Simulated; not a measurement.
An input:

```yaml
crystal:
  lattice:
    - [0.0, 3.6292040471, 3.6292040471]
    - [3.6292040471, 0.0, 3.6292040471]
    - [3.6292040471, 3.6292040471, 0.0]
  atoms:
    - { symbol: Rb, position: [0.0, 0.0, 0.0] }
hamiltonian:
  xc: r2scan
  pseudopotentials:
    kind: paw_fr
    paw:
      Rb: "pseudopotentials/Rb.paw"
basis:
  ecutwfc: 500
  fft_grid_basis: typed
kpoints:
  mp_grid: { grid: [8, 8, 8], shift: [0, 0, 0] }
magnetization:
  noncollinear: true
  spin_orbit: true
scf:
  occupations: { method: fermi_dirac, width: 0.1 }
output:
  write_density: true
  write_potential: true
  elf: true
  volumetric_format: npy
```

and its output:

```
Engine: dft, x86_64-unknown-linux-gnu
Pseudopotentials: kind: paw_fr
Pseudopotential: Rb, paw_fr, valence charge 9, recommended cutoff 500 eV (meta_gga) 
Functional definition: r2SCAN
  parameter k0 = 0.174
  parameter k1 = 0.065
  parameter a1 = 4.9479
  exchange = r2scan_x(k0 = k0, k1 = k1, a1 = a1)
  correlation = r2scan_c
non-collinear run that drives no moment, with spin-orbit: no starting moment large enough to seed its density (crystal.atoms[].spin), no starting occupations that ask for one, no magnetisation constraint and no magnetic field, so the semilocal B_xc is pinned to zero
Crystal: 1 atoms, lattice volume = 95.601 Å³
Basis set: ecut = 500 eV, 2421 PW (Γ), exchange–correlation on 160×160×160 points (64 copies of the dense FFT grid, shifted against one another)
Bands: 18, of which v1, the nominal top of the filled ones, is band 9 counted from 1 (8 counted from 0)
Symmetry: 48 space group operations + 48 with time reversal
Magnetic group: BNS 225.117 (UNI 1619), of the structure as read, at distance tolerance 4.6e-5 Å
k-points: 29 of 512
Projection manifold: j_resolved (fully-relativistic pseudo-atomic orbitals)
Non-local potential: Rb, projectors of the file, l = 0: 3, l = 1: 4, l = 2: 4
PAW form: soft (Blöchl's): semilocal exchange-correlation on the pseudo side does not see the compensation charge
PAW frozen core: Rb, regenerated for the run's functional (the file was generated under x = pbe(κ = 0.804, μ = 0.2195149727645171), c = pbe(β = 0.06672455060314922))
PAW one-centre angular grid: Rb, 302 points (default); XC on 224 Gauss nodes
Initial density: superposition of atomic densities (chi_scale 0.1, normalization cell)
Initial wavefunctions: pseudopotential atomic-orbital guess
Functional: x = r2scan, c = r2scan; τ floored in thin density (d = 2e-4 eV/Å³)
iter 1 solved again at ethr=2.64e-4 eV; its pass at ethr=3.10e-3 eV (dr2=2.38e-2 eV) is discarded
SCF iter   1: F=—  HF=-3273.951036 eV  |F-HF|=—  |Δ(HF+E_count)|=         —  Δρ=3.65e-3  dr2=2.33e-2  dr2_τ=3.09e-4  dr2_m=0.00e0 (ungated)  ethr=2.64e-4  |M|=0.00e0 ∫|m|=0.00e0 μB  |m|>n=0.0e0 m-floor=0.0e0 τ_xc=0.0e0  β_m=0.30  ⟨swp⟩=1.0  Hψ=2075  notcnv=0
spin=Noncollinear: Kerker preconditioning applied to the charge; magnetization (m_x, m_y, m_z) channels mix plain (no charge-response kernel on spin).
SCF iter   2: F=—  HF=-3273.965794 eV  |F-HF|=—  |Δ(HF+E_count)|=   1.48e-2  Δρ=2.82e-3  dr2=1.62e-2  dr2_τ=5.56e-5  dr2_m=0.00e0 (ungated)  ethr=2.59e-4  |M|=0.00e0 ∫|m|=0.00e0 μB  |m|>n=0.0e0 m-floor=0.0e0 τ_xc=0.0e0  β_m=0.62  ⟨swp⟩=2.3  Hψ=410  notcnv=0
SCF iter   3: F=—  HF=-3273.971997 eV  |F-HF|=—  |Δ(HF+E_count)|=   6.20e-3  Δρ=8.83e-4  dr2=1.78e-3  dr2_τ=5.97e-6  dr2_m=0.00e0 (ungated)  ethr=1.80e-4  |M|=0.00e0 ∫|m|=0.00e0 μB  |m|>n=0.0e0 m-floor=0.0e0 τ_xc=0.0e0  β_m=0.82  ⟨swp⟩=2.1  Hψ=495  notcnv=0
SCF iter   4: F=—  HF=-3273.974004 eV  |F-HF|=—  |Δ(HF+E_count)|=   2.01e-3  Δρ=2.92e-4  dr2=2.19e-4  dr2_τ=4.99e-7  dr2_m=0.00e0 (ungated)  ethr=1.97e-5  |M|=0.00e0 ∫|m|=0.00e0 μB  |m|>n=0.0e0 m-floor=0.0e0 τ_xc=0.0e0  β_m=0.80  ⟨swp⟩=2.0  Hψ=493  notcnv=0
SCF iter   5: F=—  HF=-3273.973679 eV  |F-HF|=—  |Δ(HF+E_count)|=   3.24e-4  Δρ=1.08e-4  dr2=2.55e-5  dr2_τ=1.84e-7  dr2_m=0.00e0 (ungated)  ethr=2.44e-6  |M|=0.00e0 ∫|m|=0.00e0 μB  |m|>n=0.0e0 m-floor=0.0e0 τ_xc=0.0e0  β_m=0.90  ⟨swp⟩=2.8  Hψ=379  notcnv=0
SCF iter   6: F=—  HF=-3273.973724 eV  |F-HF|=—  |Δ(HF+E_count)|=   4.44e-5  Δρ=3.70e-5  dr2=4.15e-6  dr2_τ=1.23e-8  dr2_m=0.00e0 (ungated)  ethr=2.84e-7  |M|=0.00e0 ∫|m|=0.00e0 μB  |m|>n=0.0e0 m-floor=0.0e0 τ_xc=0.0e0  β_m=0.95  ⟨swp⟩=1.9  Hψ=298  notcnv=0
SCF iter   7: F=—  HF=-3273.973721 eV  |F-HF|=—  |Δ(HF+E_count)|=   2.65e-6  Δρ=9.82e-6  dr2=1.13e-7  dr2_τ=2.96e-9  dr2_m=0.00e0 (ungated)  ethr=4.62e-8  |M|=0.00e0 ∫|m|=0.00e0 μB  |m|>n=0.0e0 m-floor=0.0e0 τ_xc=0.0e0  β_m=0.97  ⟨swp⟩=2.6  Hψ=373  notcnv=0
SCF iter   8: F=-3273.973721 eV  HF=-3273.973721 eV  |F-HF|=6.71e-9  |Δ(HF+E_count)|=   2.33e-7  Δρ=1.89e-6  dr2=1.01e-8  dr2_τ=1.61e-11  dr2_m=0.00e0 (ungated)  ethr=1.11e-9  |M|=0.00e0 ∫|m|=0.00e0 μB  |m|>n=0.0e0 m-floor=0.0e0 τ_xc=0.0e0  ⟨swp⟩=5.3  Hψ=1134  notcnv=0
SCF 1 converged in 8 iterations: F = -3273.973721 eV  dr2 = 1.01e-8
SCF converged after 8 iterations
Magnetization: |M| = 0.0000 μB,  M = (+0.0000, +0.0000, +0.0000) μB
Absolute magnetization: 0.0000 μB (∫|m|)
  site 0: m = (+0.0000, +0.0000, +0.0000) μB, |m| = 0.0000 μB  (R = 2.12 Å)
Free energy (F): -3273.973721 eV
Harris-Foulkes:  -3273.973721 eV  (|F-HF|=6.71e-9)
Internal energy: -3273.943855 eV  (E = F + TS)
E sigma→0 (E₀):  -3273.958788 eV
Entropy (-TS):   -0.029867 eV (-29.867 meV/atom)
Fermi energy:    1.778533 eV
--- Per-component energies (eV) ---
  E_band       = -126.731191
  E_kinetic    = 191.253262
  E_local      = -718.337833  (includes V_loc(G=0)·N_el)
  E_nonlocal   = 172.513320
  E_hartree    = 202.899633
  E_xc         = -122.970987
  E_vxc        = -148.695518  (∫ρ·V_xc dr)
  E_paw        = -2630.777908  (= ΣΔE_a)
  E_vpaw       = -37.561728  (= ΣTr[D̂ρ^β])
  E_aug_tail   = -0.000000  (compensation charges beyond the density's cutoff)
  E_vtau       = 8.297193  (kinetic-family band-sum trace: ∫τ·v_τ [+ j·A + Jᵃ·Aᵃ] dr)
  E_ewald      = -368.376329
  E_core_change = -0.147011  (= ΣΔE_core)
  E_smearing   = -0.029867  (= −TS)
  E_closure    = 0.000000  (closes the sum)
  Σ components = -3273.973721   (vs F -3273.973721, Δ=0.00e0)
--- Band table (eV; the first three rows and the last of 29) ---
  k-point 0: bands = ["-28.3247", "-28.3247", "-12.4082", "-12.4082", "-11.5296", "-11.5296", "-11.5296", "-11.5296", "-0.2381", "-0.2381", "5.7550", "5.7550", "5.7550", "5.7550", "5.7703", "5.7703", "7.1709", "7.1709"]
  k-point 1: bands = ["-28.3243", "-28.3243", "-12.4128", "-12.4128", "-11.5389", "-11.5389", "-11.5314", "-11.5314", "-0.0613", "-0.0613", "5.2342", "5.2342", "5.8183", "5.8183", "5.8309", "5.8309", "6.9704", "6.9704"]
  k-point 2: bands = ["-28.3231", "-28.3231", "-12.4238", "-12.4238", "-11.5610", "-11.5610", "-11.5355", "-11.5355", "0.4479", "0.4479", "4.2809", "4.2809", "5.8005", "5.8005", "5.8175", "5.8175", "6.9574", "6.9574"]
  k-point 28: bands = ["-28.3204", "-28.3204", "-12.4482", "-12.4482", "-11.5867", "-11.5867", "-11.5702", "-11.5702", "3.0054", "3.0054", "3.3759", "3.3759", "3.4173", "3.4173", "4.6476", "4.6476", "7.6465", "7.6465"]
```

Command:

```sh
dft run input.yaml --threads 1 --pin off --max-ram 3584MiB --backend cpu --events-out ev --progress --plain --runs-dir out
```

On 1 thread of Intel(R) Xeon(R) Platinum 8259CL CPU @ 2.50GHz (Skylake/Cascade Lake) (shared host) this took about 39 s of wall time and 36 s of CPU time.
